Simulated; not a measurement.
# ZrS2 (P-6m2): further runs

The runs below take ZrS2 through single point, with HSE06 form with a typed share of exact exchange.

All numbers are computed with an electronic-structure code; they aren't measurements. Logs are shortened: lines on timing, memory, paths and dates and some standing lists are left out, and cuts for length are marked.

## (1) Starting point

It takes space group P-6m2 (No. 187, hexagonal). The conventional cell has a = 4.275 Å, b = 4.275 Å, c = 3.609 Å, α = 90.00°, β = 90.00°, γ = 120.00°. Zr (site symmetry -6m2) has 3 S at 2.47 Å as nearest neighbours. Around S (site symmetry -6m2) lie 3 Zr at 2.47 Å. Around S (site symmetry -6m2) lie 6 S at 3.06 Å and 6 Zr at 3.06 Å.

The cell was built by a generator and needn't be a form met in nature.

## (2) Single point, HSE06 form with a typed share of exact exchange

input

```
crystal:
  lattice:
    - [4.2754, 0.0, 0.0]
    - [-2.1377, 3.70261, 0.0]
    - [0.0, 0.0, 3.609]
  atoms:
    - { symbol: Zr, position: [0.66667, 0.33333, 0.5] }
    - { symbol: S, position: [0.0, 0.0, 0.5] }
    - { symbol: S, position: [0.33333, 0.66667, 0.0] }
hamiltonian:
  xc: { exchange: pbe, correlation: pbe, exx: { coeff: 0.25, omega: 0.2 } }
  pseudopotentials: { kind: paw }
kpoints:
  mp_grid: { grid: [4, 4, 4] }
scf:
  occupations: { method: fermi_dirac, width: 0.05 }
output:
  forces: true
  stress: true
  eigenvalues: true
```

Potentials or basis: built-in PAW.

Standard output:

```text
Warning: the atoms were moved onto the symmetric positions of the space group found under crystal.symmetry.tolerance 1.0e-5 (fractional; no operation is sought that the atoms, as they stand in a round, miss by more than twice it, and no atom is moved by as much as it), and the run uses the moved positions. Before a round's move an operation carried an atom to 4.28e-5 Å from where it should land, the largest such distance. Atom 0 (counting from 0) moved farthest, by 2.47e-5 Å; the longest move in fractions of the cell, of whichever atom, is 0.47 of the tolerance, in 1 round. To run the atoms as typed, lower crystal.symmetry.tolerance until the operations that they miss are no longer found, or set crystal.symmetry.detect: false (a key that needs symmetry detection or time reversal refuses this as the deck is read). The positions used, in the order of the run's atom list: position: [0.6666666666666666, 0.3333333333333333, 0.5]; position: [0.0, 0.0, 0.5]; position: [0.3333333333333333, 0.6666666666666666, 0.0]; The lattice was moved too: crystal.lattice keeps the space group found at crystal.symmetry.tolerance 1.0e-5 only nearly: the operation that it misses by the most changes a squared length by the fraction 2.33e-6. The run uses the lattice that is a stretch of the typed one, with no rotation, onto the one that keeps every operation to a double's rounding (on a very oblique basis the stretch itself rounds by more); the deck's lattice vector that moved farthest moved by 2.88e-6 Å. To run the lattice as typed, set crystal.symmetry.tolerance under 2.33e-6, the least fraction by which an operation that the lattice misses changes a squared length (the same key also sets how far an atom may lie from its image, so lowering it can lose operations that the atoms keep only within it), or set crystal.symmetry.detect: false, as for the atoms. crystal.lattice made exact, in Å and degrees: [[4.275402880205171, 0.0, 0.0], [-2.1377014401025853, 3.702607505670835, 0.0], [0.0, 0.0, 3.609]]. Pasted over the deck's crystal.lattice, beside positions in fractional coordinates, it runs the same cell (given as lengths and angles, that cell in the form's own orientation, a rigid turn of the misfit's size from the one run here, for which a checkpoint.post_process_only pass over this run's state can be refused: where this run relaxes nothing, give such a pass this deck's own crystal.lattice, as typed; behind a relaxation, as crystal.lattice, the state's own cell, identity.cell in its checkpoint.json), and a matrix so pasted ends this notice, except on a very skew basis of the lattice, where the rounding of the pasted numbers themselves can read as a misfit: the cell is then moved again, and that move is told again. The lattice as run is in this notice's lattice.as_run_ang field (Run.prep()["deck_notices"] in Python, the deck_notice line of an events file, deck_notices of dft run --dry-run=json, or deck_notices in record.json in the deck's checkpoint.write directory).
Warning: output.stress: scf.convergence.dr2_threshold = 1e-7 eV (the SCF's general default) is looser than the 3e-10 eV advised for a printed stress (1e-10 eV for each atom of the cell: 3). What an SCF threshold leaves in a stress goes as its square root, and in the free energy as the threshold itself, and one threshold admits the most on a small cell: of the crystals measured, under no hybrid functional and no lock of the moments, on runs that ended without the residual-converged pass, on stresses that held no estimate of that error, the worst erred by over 100 MPa in a component at 1e-7 eV an atom and by under 5 at 1e-10. Set scf.convergence.dr2_threshold to 3e-10 eV or tighter. The threshold is an SCF's pass mark: one that does not reach it within its budget of iterations ends unconverged, or closes short of it on a stop that the run arms, and scf.convergence.dr2_threshold's page says what that costs each kind of run
Warning: output.stress: scf.exx.energy_threshold = 1e-6 eV is looser than the 3e-8 eV advised for a stress under a hybrid functional (1e-8 eV for each atom of the cell: 3). Every SCF of the exchange loop can meet its threshold on dr2 while the loop round them stops early: no threshold on dr2 bounds what that leaves in the stress. Set scf.exx.energy_threshold to 3e-8 eV or tighter. The threshold is the loop's pass mark: a loop that does not reach it within its budget of cycles ends unconverged, and scf.exx.energy_threshold's page has the law
GPUs: using 1 of 1 available (devices: 1).
Engine: dft, x86_64-unknown-linux-gnu
Pseudopotentials: kind: paw
Pseudopotential: Zr, paw, valence charge 12, recommended cutoff 420 eV (normal), Zr.paw
Pseudopotential: S, paw, valence charge 6, recommended cutoff 420 eV (normal), S.paw
Functional definition: unnamed
  parameter a_1 = 0.25
  parameter omega_1 = 0.2/angstrom
  exchange = pbe_x + (-a_1)*pbe_x_sr(omega_1) + a_1*exact_x_sr(omega_1)
  correlation = pbe_c
device memory: the entry about to start is reckoned to put 0.5 GiB on a device that reports 53.5 GiB free (of which the cap on the GPU budget leaves the run 18.0 GiB)
GPU FFT provider: cuFFT
GPU libraries: cuBLAS 13.8.2, cuFFT 12.4.0, cuSOLVER 12.3.4
Crystal: 3 atoms, lattice volume = 57.131 Å³
Basis set: ecut = 420 eV, 1123 PW (Γ), exchange–correlation on 60×60×50 points (8 copies of the dense FFT grid, shifted against one another)
Bands: 16, of which v1, the nominal top of the filled ones, is band 12 counted from 1 (11 counted from 0)
Symmetry: 12 space group operations
Space group: P-6m2 (ITA 187), of the structure as read, at distance tolerance 3.9e-5 Å
k-points: 12 of 64 (time reversal used)
Non-local potential: Zr, projectors of the file, l = 0: 3, l = 1: 2, l = 2: 2, l = 3: 2
Non-local potential: S, projectors of the file, l = 0: 2, l = 1: 2, l = 2: 2
PAW form: soft (Blöchl's): semilocal exchange-correlation on the pseudo side does not see the compensation charge
PAW frozen core: Zr, regenerated for the run's functional, and the local potential with it (the file was generated under x = pbe(κ = 0.804, μ = 0.2195149727645171), c = pbe(β = 0.06672455060314922))
PAW frozen core: S, regenerated for the run's functional, and the local potential with it (the file was generated under x = pbe(κ = 0.804, μ = 0.2195149727645171), c = pbe(β = 0.06672455060314922))
PAW one-centre angular grid: Zr, 590 points (default); XC on 64 Gauss nodes
PAW one-centre angular grid: S, 110 points (default); XC on 64 Gauss nodes
Initial density: superposition of atomic densities (neutral atoms: chi_scale 0, normalization atom), corrected by the library's trained network
Initial wavefunctions: pseudopotential atomic-orbital guess
GPU buffer pool allocated for 22500 grid points (all kernels)
GPU transforms: local potential and band sums: pruned to the plane-wave sphere, on 30×30×25
[... 28 lines left out ...]
SCF iter   4: F=—  HF=-5994.419197 eV  |F-HF|=—  |Δ(HF+E_count)|=   3.96e-4  Δρ=1.45e-3  dr2=2.68e-3  ethr=1.63e-5  ⟨swp⟩=3.6  Hψ=458  notcnv=0
SCF iter   5: F=—  HF=-5994.418406 eV  |F-HF|=—  |Δ(HF+E_count)|=   7.91e-4  Δρ=5.16e-4  dr2=2.92e-4  ethr=1.08e-5  ⟨swp⟩=2.2  Hψ=339  notcnv=0
SCF iter   6: F=-5994.418323 eV  HF=-5994.418324 eV  |F-HF|=1.06e-6  |Δ(HF+E_count)|=   8.14e-5  Δρ=4.42e-5  dr2=1.37e-6  ethr=1.18e-6  ⟨swp⟩=3.2  Hψ=409  notcnv=0
SCF 2 stopped early in 6 iterations: F = -5994.418323 eV  dr2 = 1.37e-6
hybrid outer 1: dexx = +1.914e-2 eV, tail = 1.30e-5 eV
GPU FFT provider: cuFFT
GPU libraries: cuBLAS 13.8.2, cuFFT 12.4.0, cuSOLVER 12.3.4
GPU buffer pool allocated for 22500 grid points (all kernels)
GPU transforms: local potential and band sums: pruned to the plane-wave sphere, on 30×30×25
Exchange kernel: α = 0.2500, screened, ω = 0.2000 Å⁻¹, Wigner–Seitz truncation, v(0) = 1110.0043 eV·Å³, q-mesh 4×4×4, nearest image of the exchange supercell L = 14.44 Å, pair-density grid 20×20×18, without the augmentation charges, whose exchange is taken in its separable form by FFT convolution over the k-point mesh (sized by the pseudopotential files, 25×25×25 at the most), smooth part of the exact exchange by density-matrix convolution in up to 1.62 GiB of GPU memory as planned if the GPU has room (build and FFT work areas not counted)
Frozen-core exchange: fock
SCF iter   1: F=—  HF=-5994.418170 eV  |F-HF|=—  |Δ(HF+E_count)|=         —  Δρ=3.56e-5  dr2=5.22e-7  ethr=2.70e-7  ⟨swp⟩=5.5  Hψ=553  notcnv=0
preconditioner: auto → none  [insulator: Δε(μ)=0.552 eV  Ē_g=9.062 eV  σ=0.050 eV  W_gap=0.99  n_scr=8 (ndim 8)  ℏωp=19.7 eV  f_vac=0.000  D(μ)=0.03/eV (n_scr^D=0)]
SCF iter   2: F=—  HF=-5994.418171 eV  |F-HF|=—  |Δ(HF+E_count)|=   2.32e-7  Δρ=2.18e-5  dr2=2.26e-7  ethr=2.12e-9  ⟨swp⟩=4.2  Hψ=461  notcnv=0
SCF iter   3: F=—  HF=-5994.418171 eV  |F-HF|=—  |Δ(HF+E_count)|=   1.47e-8  Δρ=1.07e-5  dr2=2.23e-8  ethr=8.80e-10  ⟨swp⟩=3.3  Hψ=375  notcnv=0  defer=3
SCF iter   4: F=-5994.418171 eV  HF=-5994.418171 eV  |F-HF|=7.55e-9  |Δ(HF+E_count)|=   3.65e-9  Δρ=3.16e-6  dr2=9.27e-9  ethr=9.11e-11  ⟨swp⟩=4.8  Hψ=558  notcnv=0  defer=1
SCF 3 converged in 4 iterations: F = -5994.418171 eV  dr2 = 9.27e-9
  Residual-converged pass: ⟨swp⟩=3.0  Hψ=374  notcnv=0  max |occ|·‖R‖ = 2.4e-6 eV (tolerance 2.4e-6 eV)  dr2=9.34e-9  dr2_onsite=1.10e-10  max |Δocc| = 7.6e-14
hybrid outer 2: dexx = +2.899e-7 eV, tail = 2.22e-8 eV, Δε = 1.86e-3 eV (about 7.65e-5 eV left of the loop's levels)
hybrid SCF converged: 2 outer / 10 inner (+7 warm-up), last move |dexx| = 2.90e-7 eV, tail = 2.22e-8 eV
Stability not checked: this state was not tested for a lower state beside it, because the functional holds exact exchange (a hybrid, or Hartree-Fock), whose exchange loop this test does not read (fock_operator; see scf.lower_state_search)
Free energy (F): -5994.418171 eV
Frozen-core exchange: fock
Harris-Foulkes:  -5994.418171 eV  (|F-HF|=7.55e-9)
Internal energy: -5994.417684 eV  (E = F + TS)
E sigma→0 (E₀):  -5994.417928 eV
Entropy (-TS):   -0.000486 eV (-0.162 meV/atom)
Fermi energy:    10.521149 eV
--- Per-component energies (eV) ---
  E_band       = -139.239249
  E_kinetic    = 544.656709
  E_local      = -872.439985  (includes V_loc(G=0)·N_el)
  E_nonlocal   = 133.988210
  E_hartree    = 272.635884
  E_xc         = -285.982009
  E_vxc        = -293.156390  (∫ρ·V_xc dr)
  E_exx        = -54.137155  (= α·E_x^exact, valence–valence)
  E_paw        = -4173.084175  (= ΣΔE_a)
  E_vpaw       = -89.284457  (= ΣTr[D̂ρ^β])
  E_aug_tail   = 0.000026  (compensation charges beyond the density's cutoff)
  E_ewald      = -1559.474213
  E_core_change = -0.580976  (= ΣΔE_core)
  E_smearing   = -0.000486  (= −TS)
  E_closure    = -0.000000  (closes the sum)
  Σ components = -5994.418171   (vs F -5994.418171, Δ=0.00e0)
--- Forces (eV/Å), atoms counted from 1 ---
  atom   1  Zr    -0.00000000    -0.00000000    -0.00000000
  atom   2  S      0.00000000     0.00000000     0.00000000
  atom   3  S     -0.00000000    -0.00000000    -0.00000000
  max |Σ_I F_I| component: 2.59e-16 eV/Å
--- Stress (GPa, compression-positive) ---
       -3.807709       0.000000      -0.000000
        0.000000      -3.807709      -0.000000
       -0.000000      -0.000000       1.135252
  P = ⅓ Tr σ = -2.1601 GPa (-21.601 kbar)
--- Band table (eV; the first three rows and the last of 12) ---
  k-point 0: bands = ["-43.1640", "-19.7527", "-19.7527", "-19.7255", "-5.8310", "-1.9269", "4.3609", "4.3609", "6.9212", "8.8312", "8.8312", "9.5388", "11.2064", "12.6091", "12.6091", "15.5710"]
  k-point 1: bands = ["-43.1586", "-19.8146", "-19.7423", "-19.7423", "-5.3059", "-2.4217", "4.7533", "4.7533", "6.3209", "8.1349", "8.1349", "9.2753", "11.3374", "12.2617", "12.2617", "15.8926"]
  k-point 2: bands = ["-43.1530", "-19.9012", "-19.7319", "-19.7319", "-4.2851", "-3.4658", "5.3118", "5.3118", "6.6818", "7.2966", "7.3923", "7.3923", "11.6122", "11.6122", "14.0913", "15.8912"]
  k-point 11: bands = ["-43.1496", "-19.8883", "-19.8158", "-19.7698", "-3.5960", "-3.2780", "3.9472", "4.0239", "5.9192", "6.6140", "8.2621", "9.6520", "12.5640", "13.3382", "14.0714", "14.4222"]
```

Run time: 18 s. Hardware: 1 × NVIDIA H100 80GB HBM3 with 2 threads of AMD EPYC 7R13 (Zen 3), shared host; peak memory 1.6 GiB.

What came out:

```
Free energy            : -5994.4182 eV
Pressure               : -2.2 GPa
Band gap on the k mesh : 0.55 eV, direct
```

Levels at points of the mesh, in eV from the valence-band top:
```tsv
k point	band 9	band 10	band 11	band 12	band 13	band 14	band 15	band 16
(0.00, 0.00, 0.00)	-3.32	-1.41	-1.41	-0.71	0.96	2.36	2.36	5.33
(0.00, 0.00, -0.50)	-3.56	-2.95	-2.85	-2.85	1.37	1.37	3.85	5.65
(0.00, -0.50, 0.00)	-3.26	-3.10	-1.85	-0.96	1.76	1.92	2.03	4.39
(0.00, -0.50, -0.50)	-3.81	-3.66	-2.07	-0.90	2.25	3.29	3.68	3.94
```

Caveat: the k mesh is coarse (spacing up to 0.44 Å⁻¹), so the values aren't converged, least of all with exact exchange; the PAW data sets come from PBE, with cores solved anew for the run's functional, which leaves a small shift of forces and pressure; the thresholds are loose for stress. A k mesh can miss the band edges.

## (3) Single point, HSE06 form with a typed share of exact exchange

Edit input of step 2 so:

```diff
@@ -10,3 +10,3 @@
 hamiltonian:
-  xc: { exchange: pbe, correlation: pbe, exx: { coeff: 0.25, omega: 0.2 } }
+  xc: { exchange: pbe, correlation: pbe, exx: { coeff: 0.25, omega: 0.3 } }
   pseudopotentials: { kind: paw }
```

Potentials or basis: built-in PAW.

Run time: 16 s. Hardware: 1 × NVIDIA H100 80GB HBM3 with 2 threads of AMD EPYC 7R13 (Zen 3), shared host; peak memory 1.6 GiB.

It converged, with:

```
Free energy            : -5994.3878 eV
Pressure               : -1.9 GPa
Band gap on the k mesh : 0.40 eV, direct
```

Stress tensor (GPa, compression positive):
```
-3.45  0.00  0.00
 0.00 -3.45  0.00
 0.00  0.00  1.19
```

Levels at points of the mesh, in eV from the valence-band top:
```csv
k point,band 9,band 10,band 11,band 12,band 13,band 14,band 15,band 16
"(0.00, 0.00, 0.00)",-3.27,-1.38,-1.38,-0.81,0.93,2.17,2.17,5.13
"(0.00, 0.00, -0.50)",-3.49,-2.89,-2.80,-2.80,1.19,1.19,3.64,5.44
"(0.00, -0.50, 0.00)",-3.19,-3.04,-1.82,-0.94,1.58,1.74,1.85,4.18
"(0.00, -0.50, -0.50)",-3.74,-3.60,-2.03,-0.88,2.08,3.09,3.47,3.74
```

Caveat: the k mesh is coarse (spacing up to 0.44 Å⁻¹), so the values aren't converged, least of all with exact exchange; the PAW data sets come from PBE, with cores solved anew for the run's functional, which leaves a small shift of forces and pressure; the thresholds are loose for stress.

(Part 1 of 2 ends here.)
